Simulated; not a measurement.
# TaSe₂ (P-6m2)

The calculation used DFT PBE+D3(BJ), scalar-relativistic, plane waves, PAW.

Cutoff 420 eV; k points 15×15×8 on the computed 3-atom cell (Γ-centred); Gaussian smearing, width 0.10 eV; no spin polarisation.

The structure is relaxed at this level of theory with its symmetry kept, and needn't be the ground state of this composition.

Space group P-6m2 (No. 187), hexagonal, a = 3.424 Å, c = 6.829 Å. Ta has 6 Se at 2.60 Å; Se is surrounded by 3 Ta at 2.60 Å.

* Volume per atom: 23.11 Å³
* Kohn–Sham band gap: none (metal)
* Density of states at the Fermi level: 2.9 states/eV per cell
* Orbital (Löwdin) character within 0.5 eV of the Fermi level: Ta 5d 67 %, Se 4p 27 %
* Bader charge by site (e): Ta (1 in the cell) 1.51, Se (2 in the cell) -0.76

Spin-orbit coupling is left out, which matters for the bands of heavy elements. Spin polarisation was left out, and a magnetic state may lie lower.

The cell was found from a structure generator's guess, not taken from experiment. Löwdin shares on free-atom orbitals overweight diffuse shells.

Wall times with 3 atoms in the input, where recorded: PBE+D3(BJ) cell relaxation, 89 s; PBE+D3(BJ) single point, 90 s. They ran on one thread of Arm Neoverse V2. The times give a sense of scale, and aren't a controlled comparison. The hosts were shared, so the times are rough. The program was a development build.
